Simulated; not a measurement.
input.yaml

```yaml
crystal:
  lattice:
    - [-1.4341851375, 1.4341851375, 1.4341851375]
    - [1.4341851375, -1.4341851375, 1.4341851375]
    - [1.4341851375, 1.4341851375, -1.4341851375]
  atoms:
    - { symbol: Cu, position: [0.0, 0.0, 0.0] }
hamiltonian:
  xc: lda
  pseudopotentials:
    kind: paw
    paw:
      Cu: "pseudopotentials/Cu.paw"
basis:
  ecutwfc: 420
  fft_grid_basis: typed
kpoints:
  mp_grid: { grid: [18, 18, 18], shift: [0, 0, 0] }
magnetization:
  spin_polarized: false
scf:
  occupations: { method: fermi_dirac, width: 0.1 }
  lower_state_search: "off"
output:
  stress: true
  write_density: true
  write_potential: true
  elf: true
  volumetric_format: npy
```

Output

```
Warning: the record states the generating functional pbe (its physics header spells it `PBE`), which answers neither for hamiltonian.xc's functional nor for the lda family's — results may be inconsistent (PPs are generated against a specific XC)
Engine: dft, x86_64-unknown-linux-gnu
Pseudopotentials: kind: paw
Pseudopotential: Cu, paw, valence charge 19, recommended cutoff 420 eV (normal) 
Functional definition: SPW92
  exchange = slater_x
  correlation = pw_c
Crystal: 1 atoms, lattice volume = 11.800 Å³
Basis set: ecut = 420 eV, 225 PW (Γ)
Bands: 14, of which v1, the nominal top of the filled ones, is band 10 counted from 1 (9 counted from 0)
Symmetry: 48 space group operations
Space group: Im-3m (ITA 229), of the structure as read, at distance tolerance 2.3e-5 Å
k-points: 195 of 5832
Non-local potential: Cu, projectors of the file, l = 0: 3, l = 1: 2, l = 2: 3, l = 3: 1
PAW form: soft (Blöchl's): semilocal exchange-correlation on the pseudo side does not see the compensation charge
PAW frozen core: Cu, regenerated for the run's functional, and the local potential with it (the file was generated under x = pbe(κ = 0.804, μ = 0.2195149727645171), c = pbe(β = 0.06672455060314922))
PAW one-centre angular grid: Cu, 590 points (default); XC on 64 Gauss nodes
Initial density: superposition of atomic densities (neutral atoms: chi_scale 0, normalization atom), corrected by the library's trained network
Initial wavefunctions: pseudopotential atomic-orbital guess
Functional: x = slater, c = lda
SCF iter   1: F=—  HF=-6555.657124 eV  |F-HF|=—  |Δ(HF+E_count)|=         —  Δρ=2.46e-2  dr2=3.23e-2  ethr=1.77e-3  ⟨swp⟩=5.3  Hψ=13625  notcnv=0
SCF iter   2: F=—  HF=-6555.649150 eV  |F-HF|=—  |Δ(HF+E_count)|=   7.97e-3  Δρ=1.74e-3  dr2=2.70e-4  ethr=1.70e-4  ⟨swp⟩=2.7  Hψ=5942  notcnv=0  defer=34
SCF iter   3: F=—  HF=-6555.649118 eV  |F-HF|=—  |Δ(HF+E_count)|=   3.14e-5  Δρ=1.49e-3  dr2=7.02e-5  ethr=1.42e-6  ⟨swp⟩=2.1  Hψ=4301  notcnv=0  defer=34
SCF iter   4: F=—  HF=-6555.649162 eV  |F-HF|=—  |Δ(HF+E_count)|=   4.36e-5  Δρ=3.12e-5  dr2=6.07e-8  ethr=3.69e-7  ⟨swp⟩=1.0  Hψ=2694  notcnv=0  defer=34
iter 5 did not close the SCF: its close was put off for the readings that it lacked (scf_convergence_deferred on its scf_iter line)
SCF iter   5: F=-6555.649162 eV  HF=-6555.649162 eV  |F-HF|=3.34e-10  |Δ(HF+E_count)|=   8.16e-8  Δρ=3.98e-6  dr2=6.40e-10  ethr=3.20e-10  ⟨swp⟩=2.0  Hψ=4530  notcnv=0  defer=34
SCF iter   6: F=-6555.649162 eV  HF=-6555.649162 eV  |F-HF|=9.09e-13  |Δ(HF+E_count)|=  4.46e-11  Δρ=4.42e-7  dr2=5.28e-12  ethr=3.37e-12  ⟨swp⟩=4.8  Hψ=12737  notcnv=0
SCF 1 converged in 6 iterations: F = -6555.649162 eV  dr2 = 5.28e-12
SCF converged after 6 iterations
Free energy (F): -6555.649162 eV
Harris-Foulkes:  -6555.649162 eV  (|F-HF|=9.09e-13)
Internal energy: -6555.635900 eV  (E = F + TS)
E sigma→0 (E₀):  -6555.642531 eV
Entropy (-TS):   -0.013262 eV (-13.262 meV/atom)
Fermi energy:    16.355570 eV
--- Per-component energies (eV) ---
  E_band       = -363.726590
  E_kinetic    = 300.466566
  E_local      = -4050.699282  (includes V_loc(G=0)·N_el)
  E_nonlocal   = 394.158168
  E_hartree    = 1779.981809
  E_xc         = -89.097001
  E_vxc        = -115.552304  (∫ρ·V_xc dr)
  E_paw        = -1593.252479  (= ΣΔE_a)
  E_vpaw       = -452.063465  (= ΣTr[D̂ρ^β])
  E_aug_tail   = 0.000197  (compensation charges beyond the density's cutoff)
  E_ewald      = -3297.643538
  E_core_change = 0.449660  (= ΣΔE_core)
  E_smearing   = -0.013262  (= −TS)
  E_closure    = 0.000000  (closes the sum)
  Σ components = -6555.649162   (vs F -6555.649162, Δ=0.00e0)
--- Stress (GPa, compression-positive) ---
      -11.765058       0.000000      -0.000000
       -0.000000     -11.765058      -0.000000
        0.000000      -0.000000     -11.765058
  P = ⅓ Tr σ = -11.7651 GPa (-117.651 kbar)
--- Band table (eV; the first three rows and the last of 195) ---
  k-point 0: bands = ["-95.4045", "-53.1554", "-53.1554", "-53.1554", "6.9287", "13.2189", "13.2189", "13.2189", "14.2662", "14.2662", "41.5308", "41.5308", "41.5308", "44.2227"]
  k-point 1: bands = ["-95.4040", "-53.1589", "-53.1566", "-53.1553", "7.0482", "13.1964", "13.2182", "13.2656", "14.2439", "14.2680", "40.1033", "41.1632", "41.1991", "42.8939"]
  k-point 2: bands = ["-95.4026", "-53.1689", "-53.1602", "-53.1552", "7.4023", "13.1317", "13.2113", "13.4019", "14.1886", "14.2735", "37.2690", "39.9560", "40.5035", "41.0746"]
  k-point 194: bands = ["-95.3761", "-53.2426", "-53.2426", "-53.2426", "11.6978", "11.6978", "14.8288", "14.8288", "14.8288", "24.4325", "24.4325", "24.4325", "30.0786", "30.0786"]
```

Time and hardware: the run behind this took 1.7 s of wall time on 2 threads of AMD EPYC 7R13 (Zen 3). The host was shared with other jobs. The program was a development build.
